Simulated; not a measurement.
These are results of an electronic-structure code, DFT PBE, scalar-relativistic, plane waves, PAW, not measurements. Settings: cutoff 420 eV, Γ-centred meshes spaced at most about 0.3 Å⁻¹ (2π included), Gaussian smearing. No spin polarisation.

These are static total energies at zero pressure.

Two forms of Al5BAs6 were relaxed alike.

1.

```
CELL_PARAMETERS angstrom
3.92410 0.00000 0.00000
0.00000 3.92410 0.00000
0.00000 0.00000 17.00441
ATOMIC_POSITIONS crystal
Al 0.00000 0.00000 0.65370
Al 0.50000 0.50000 0.82674
Al 0.00000 0.00000 0.00000
Al 0.50000 0.50000 0.17326
Al 0.00000 0.00000 0.34630
B 0.50000 0.50000 0.50000
As 0.50000 0.00000 0.74013
As 0.00000 0.50000 0.91337
As 0.50000 0.00000 0.08663
As 0.00000 0.50000 0.25987
As 0.50000 0.00000 0.43389
As 0.00000 0.50000 0.56611
```

2.

```
CELL_PARAMETERS angstrom
6.81295 0.00000 0.00000
-3.40648 5.90019 0.00000
0.00000 0.00000 6.46918
ATOMIC_POSITIONS crystal
Al 0.66667 0.33333 0.00192
Al 0.33333 0.66667 0.00192
Al 0.00000 0.31991 0.50053
Al 0.68009 0.68009 0.50053
Al 0.31991 0.00000 0.50053
B 0.00000 0.00000 0.99847
As 0.66667 0.33333 0.38399
As 0.33333 0.66667 0.38399
As 0.00000 0.00000 0.32811
As 0.00000 0.29425 0.88533
As 0.70575 0.70575 0.88533
As 0.29425 0.00000 0.88533
```

Question: Which is lower in energy, and by how much?

Answer: Cell 2 is lower, by 39 meV/atom. Cell 1 has Al and B ordered on zinc blende sites, space group P-4m2 (No. 115), 21.8 Å³/atom and a gap of 0.91 eV on its mesh; cell 2 has Al and B ordered on wurtzite sites, space group P31m (No. 157), 21.7 Å³/atom and a gap of 1.22 eV. Counting As atoms around Al and B (those within 1.25 times the shortest such distance or 1.15 times the sum of covalent radii), cell 1 and cell 2 both have Al 4, B 4. Both come from invented guesses.

Kohn–Sham gaps at this level usually fall short of measured ones. Cells relaxed within their symmetry can be saddle points.
